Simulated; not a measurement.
Computed with DFT PBE, scalar-relativistic, plane waves, PAW. Several structures of Sn2TeAs2 from a search were relaxed, and the powder pattern of one of them was computed from 10° to 70° in 2θ (λ = 1.5406 Å).

Cu Kα1 powder pattern (kinematic, no thermal factors).
```csv
2θ (°),relative intensity
19.08,17
22.08,1
23.73,23
26.90,100
29.34,3
30.62,18
31.21,71
32.63,35
38.08,92
38.56,8
38.71,3
43.72,27
45.01,36
45.04,26
45.91,6
46.67,23
48.56,21
49.33,3
51.51,4
51.53,6
52.20,3
52.63,2
55.45,6
55.79,8
55.81,26
59.62,2
60.86,1
63.76,1
64.38,5
65.09,17
66.27,4
66.85,5
66.87,15
67.38,7
68.36,20
68.38,15
69.63,7
```

Problem. Which structure gives it?
A.

```
Sn Te As
1.0
     3.74672   -4.64826    0.00000
     3.74672    4.64826    0.00000
     0.00000    0.00000    4.02249
Sn Te As
2 1 2
Cartesian
  3.7467 3.1533 0.0000
  3.7467 -3.1533 0.0000
  3.7467 0.0000 2.0112
  1.8734 2.3241 2.0112
  1.8734 -2.3241 2.0112
```

B.

```
Sn Te As
1.0
     4.09130    0.00000    0.00000
    -2.04565    3.54317    0.00000
     0.00000    0.00000    9.17526
Sn Te As
2 1 2
Direct
  0.00000 0.00000 0.20014
  0.33333 0.66667 0.82282
  0.00000 0.00000 0.61867
  0.33333 0.66667 0.35740
  0.66667 0.33333 0.00098
```

C.

```
Sn Te As
1.0
     8.67004    0.00000    0.00000
     0.00000    2.87053    2.90819
     0.00000   -2.87053    2.90819
Sn Te As
2 1 2
Direct
  0.19996 0.24673 0.24673
  0.80004 0.24673 0.24673
  0.50000 0.04040 0.04040
  0.14153 0.74840 0.74840
  0.85847 0.74840 0.74840
```

Solution. A. Its strongest line, at 2θ = 26.90°, has d = λ/(2 sin θ) = 3.312 Å and is the (1 1 1) reflection of the conventional Cmmm cell with a = 7.493 Å, b = 9.297 Å, c = 4.022 Å. The others have their strongest lines at 31.1° (Amm2); 31.9° (P3m1). In energy it lies 66 meV/atom above the lowest of those shown.

These are computed cells and needn't be stable.

Time and hardware: 3 of the runs behind this (PBE cell relaxation; inputs of 5 atoms) needed 4 to 11 min of wall time each, on one thread of Arm Neoverse V2. Launch command: `dft run input.yaml --threads 1 --pin off --max-ram 2560MiB --backend cpu --events-out ev --progress --plain --runs-dir out`. The hosts were shared with other jobs. The program was a development build.
